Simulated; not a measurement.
**ZrGe2As4 (MoSi2N4-type monolayer) by several functionals**

All numbers come from a plane-wave code. Simulation only: non-magnetic, and no claim that this is the phase found in nature.

A free-standing MoSi2N4-type monolayer of ZrGe2As4, relaxed with r2SCAN. The sheet's in-plane cell has a = 3.843 Å, b = 3.843 Å (γ = 120.0°), and its outermost atoms lie 10.01 Å apart along the normal. Zr has 6 As at 2.70 Å; As has 1 Ge at 2.39 Å and 3 Zr at 2.70 Å; Ge has 4 As at 2.39–2.47 Å; As has 3 Ge at 2.47 Å.

Relaxed lattice by functional, symmetry kept:
```
functional   k mesh  a (Å)  thickness (Å)
       PBE  12×12×1  3.863          10.16
    r2SCAN  12×12×1  3.843          10.01
```

Band edges at fixed r2SCAN geometry:
```json
{"level": "PBE", "k mesh": "12×12×1", "gap (eV)": "none (overlap 0.75)", "kind": "–", "edges": "–", "least direct gap (eV)": "–"}
{"level": "PBE+SOC", "k mesh": "12×12×1", "gap (eV)": "none (overlap 0.73)", "kind": "–", "edges": "–", "least direct gap (eV)": "–"}
{"level": "r2SCAN", "k mesh": "12×12×1", "gap (eV)": "none (overlap 0.89)", "kind": "–", "edges": "–", "least direct gap (eV)": "–"}
```
All runs use a smearing of 0.02 eV.
Wave cutoffs: 420 eV, 500 eV (r2SCAN).

With r2SCAN the bands overlap by 0.89 eV (counted from 1, band 50 peaks at Γ and band 51 bottoms out at M): no gap. PBE+SOC gives no gap: the lowest nominally empty band dips 0.73 eV below the top of the last filled one (its bottom at M, the top at Γ), so the cell is a metal or semimetal at this level.

No level opens a gap, but no hybrid is among them, and semilocal functionals can close a real gap.

Only the levels marked +SOC include spin-orbit coupling.

Cost: 5 timed runs behind this (inputs of 7 atoms) took 20 s to 2.8 min of wall time each (median 1.7 min), on 4 threads of Arm Neoverse V1. Among them: PBE band structure, 20 s; r2SCAN single point, 30 s; PBE relaxation, 1.7 min; r2SCAN relaxation, 2.2 min. Launch command: `dft run input.yaml --threads 4 --pin off --max-ram 5529MiB --backend cpu --events-out ev --progress --plain --runs-dir out`. Each time covers all that its run computed. The hosts were shared, and the program was a development build.
